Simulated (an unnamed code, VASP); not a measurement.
Two plane-wave programs on SnS

```
Sn S
1.0
     2.33005   -2.81364    0.00000
     2.33005    2.81364    0.00000
     0.00000    0.00000    3.68464
Sn S
1 1
Cartesian
  0.0000 0.0000 0.0000
  2.3300 0.0000 1.8423
```

Change from the starting cell: volume scaled by 1.06.

Alike in both runs: task single point; functional PBE; k mesh 8 × 8 × 7; occupations fermi-dirac, width 0.05 eV; no spin polarisation.

|  | VASP | unnamed code |
| --- | --- | --- |
| version | VASP 6.6.1 | unnamed code |
| potentials or method | VASP PAW PBE potentials, release 64 (Sn_d, S) | unnamed-code PAW |
| plane-wave cutoff (eV) | 520 | 420 |
| valence electrons in the cell | 20 | 20 |

```tsv
	VASP	unnamed code	unnamed code less VASP
gap on the k mesh at the Fermi level (eV)	none	none	-
pressure (GPa)	-2.6	-2.6	+0.06
largest component of the traceless stress (GPa)	0.59	0.59	+0.003
```

A gap of «none» marks a metal or a gap that the smearing closes. With one functional, cell and mesh, what is left measures potentials, basis and numerics.

Time and hardware:

|  | VASP | unnamed code |
| --- | --- | --- |
| wall time | not given | 2 s |
| run on | 1 core | 1 thread |
| processor | Intel Xeon Platinum 8488C (Sapphire Rapids) | Intel Xeon at 2.3 GHz |
| launch command | `mpirun -np 1 vasp_std > vasp.out` | `dft run input.yaml --threads 1 --pin off --max-ram 3584MiB --backend cpu --events-out ev --progress --plain --runs-dir out` |

Each run was timed once on a host shared with other jobs, which can slow it. A run may also have computed things that aren't shown. The unnamed code was a development build. These times show the scale of the cost.
